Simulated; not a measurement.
MgSe (zincblende), relaxed with r2SCAN. Space group F-43m (No. 216), cubic; a = 5.947 Å in the conventional setting, 26.29 Å³ an atom. Mg has 4 Se at 2.58 Å; Se has 4 Mg at 2.58 Å.

The axes x, y and z are those of this cell:
```xyz
2
Lattice="0.0000 2.9735 2.9735 2.9735 0.0000 2.9735 2.9735 2.9735 0.0000" Properties=species:S:1:pos:R:3 pbc="T T T"
Mg    0.0000    0.0000    0.0000
Se    1.4868    1.4868    1.4868
```

Unstrained: With PBE the gap is 2.647 eV and direct, at Γ. The r2SCAN gap is direct at Γ: 3.334 eV. HSE06 gives a direct gap of 3.620 eV at Γ. Meshes: PBE 8×8×8, r2SCAN 8×8×8, HSE06 6×6×6. Strains are changes of length per length. After each strain the atoms were relaxed again with r2SCAN within the symmetry that the strain leaves, so tilts or polar shifts that break it weren't tested; points keep the names that they have in the unstrained zone. The calculation is spin-unpolarised, and the structure need not be a phase that has been made.

(1) One strain changed the r2SCAN stress by xx -2.24, yy -2.24, zz -2.24, xy -0.90, xz -0.90, yz -0.90 GPa (compression positive) and the gap by -0.337 eV (PBE), -0.362 eV (r2SCAN). Which kind of strain was it, and roughly how large?

(2) One strain changed the r2SCAN stress by xx -2.59, yy -2.59, zz -2.59 GPa (compression positive) and the gap by -0.248 eV (PBE), -0.268 eV (r2SCAN), -0.272 eV (HSE06). Which kind of strain was it, and roughly how large?

Answers

(1) Uniaxial +5.07 % along [111], other directions held. The pattern of the stress gives the kind; the size needs the stiffness, so it is an estimate.

(2) Isotropic +1.98 % on every length. The pattern of the stress gives the kind; the size needs the stiffness, so it is an estimate.

Spin-orbit coupling is left out.

The meshes of the hybrids are coarse, so their gaps aren't converged to the digits shown.

Wall times with 2 atoms in the input: PBE single point (3 runs), 1.2 to 4.8 s each; r2SCAN single point (3 runs), 2.6 to 9.8 s each; HSE06 single point (2 runs), 38 s to 2.9 min each. They ran on 4 threads of Arm Neoverse V1 (where recorded). Launch command of the longest: `dft run input.yaml --threads 4 --pin off --max-ram 3686MiB --backend cpu --events-out ev --progress --plain --runs-dir out`. The times give a sense of scale, and aren't a controlled comparison. Some hosts were shared, and the program was a development build.
